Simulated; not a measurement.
A generator proposed this cell of Sn2Ge3Te5.

```yaml
crystal:
  lattice:
    - [-2.16452, 2.16452, 15.30544]
    - [2.16452, -2.16452, 15.30544]
    - [2.16452, 2.16452, -15.30544]
  atoms:
    - { symbol: Sn, position: [0.90000, 0.90000, 0.00000] }
    - { symbol: Sn, position: [0.10000, 0.10000, 0.00000] }
    - { symbol: Ge, position: [0.70000, 0.70000, 0.00000] }
    - { symbol: Ge, position: [0.30000, 0.30000, 0.00000] }
    - { symbol: Ge, position: [0.50000, 0.50000, 0.00000] }
    - { symbol: Te, position: [0.80000, 0.80000, 0.00000] }
    - { symbol: Te, position: [0.40000, 0.40000, 0.00000] }
    - { symbol: Te, position: [0.00000, 0.00000, 0.00000] }
    - { symbol: Te, position: [0.60000, 0.60000, 0.00000] }
    - { symbol: Te, position: [0.20000, 0.20000, 0.00000] }
```

Theory: DFT PBE, scalar-relativistic, plane waves, PAW. Settings: cutoff 420 eV, Γ-centred mesh 6×6×6 on the computed 10-atom cell, Gaussian smearing of 0.10 eV; no spin polarisation.

Energies over the elements count from the elements' standard structures at the same level, with no fitted energy shifts. The references include grey tin.

**Question.** Estimate its pressure, forces and energy as it stands.

**Answer.** The pressure is 1.5 GPa (the mean over three directions, positive in compression), the largest force is 0.44 eV/Å, and the energy is −0.12 eV/atom against the elements. The shortest distance is 3.06 Å.

**Question.** How much does it gain on relaxing, and where does it end?

**Answer.** Relaxing gains under 0.03 eV/atom in 10 ionic steps and ends at −0.134 eV/atom on the finer mesh. The symmetry stays I4/mmm (No. 139). The volume per atom grows by 3.3 %, from 28.7 to 29.6 Å³. The shortest distance goes from 3.06 Å (Ge–Te and Sn–Te) to 2.91 Å (Ge–Te). Conventional cell: a = 4.378 Å, c = 30.919 Å. Around Sn lie 6 Te at 3.10–3.19 Å; Ge on a site of symmetry 4mm is surrounded by 1 Te at 2.91 Å and 5 Te at 3.10–3.18 Å; Te on a site of symmetry 4mm has 1 Ge at 2.91 Å, 4 Ge at 3.10 Å and 1 Sn at 3.19 Å; 3 more sites not described.

The last run used a 12×12×12 mesh for its 10-atom cell and Gaussian smearing of 0.01 eV. These runs have no spin–orbit coupling, which can matter for Te. The reference form of Te is held partly by dispersion forces, which this level lacks. The relaxation can't lower the symmetry of the start. Symmetry constrained the relaxation, so the result can be a saddle point.

Wall time of the runs with 10 atoms in the input, where recorded: PBE single point, 11 s; PBE cell relaxation (2 runs), 80 s to 5.6 min each. They ran on 4 threads of AMD EPYC 7R43 (Zen 3). Launch command: `dft run input.yaml --threads 4 --pin off --max-ram 8192MiB --backend cpu --events-out ev --progress --plain --runs-dir out`. Each time covers all that its run computed. The hosts were shared, so the times are rough. The program was a development build.
